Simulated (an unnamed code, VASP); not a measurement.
# One calculation of CaF2, two programs

```xyz
3
Lattice="0.0306 2.7502 2.7502 2.7502 0.0306 2.7502 2.7502 2.7502 0.0306" Properties=species:S:1:pos:R:3 pbc="T T T"
Ca    0.0000    0.0000    0.0000
F     1.3794    1.3794    1.3794
F     4.1517    4.1517    4.1517
```

Change from the starting cell: shear_111 strain +1.7%.

Alike in both runs: task single point; functional r2SCAN; k mesh 8 × 8 × 8; no spin polarisation.

|  | VASP | unnamed code |
| --- | --- | --- |
| version | VASP 6.6.1 | unnamed code |
| potentials or method | VASP PAW PBE potentials, release 64 (Ca_sv, F) | plane waves, PAW |
| plane-wave cutoff (eV) | 520 | 500 |
| occupations | gaussian, width 0.01 eV | fixed |
| valence electrons in the cell | 24 | 24 |

|  | VASP | unnamed code | unnamed code less VASP |
| --- | --- | --- | --- |
| gap on the k mesh at the Fermi level (eV) | 7.92 | 7.93 | +0.011 |
| pressure (GPa) | -0.9 | -1.4 | -0.54 |
| largest component of the traceless stress (GPa) | 0.41 | 0.37 | -0.035 |
| rms of the force components (eV/Å) | 0.004 | 0.001 | -0.0026 |

Atom by atom the forces differ by 0.003 eV/Å (rms over components).

Caveats: the PAW data sets were made with another functional, which shifts forces and pressure a little (VASP). A k mesh can miss the band edges.

Time and hardware:

- unnamed code: 1.8 s of wall time on 4 threads of an Intel Xeon Platinum 8259CL (Skylake/Cascade Lake), started by `dft run input.yaml --threads 4 --pin off --max-ram 3686MiB --backend cpu --events-out ev --progress --plain --runs-dir out`.

Each run was timed once on a shared host, so it is rough. A time includes anything else that the run computed. The unnamed code was a development build.
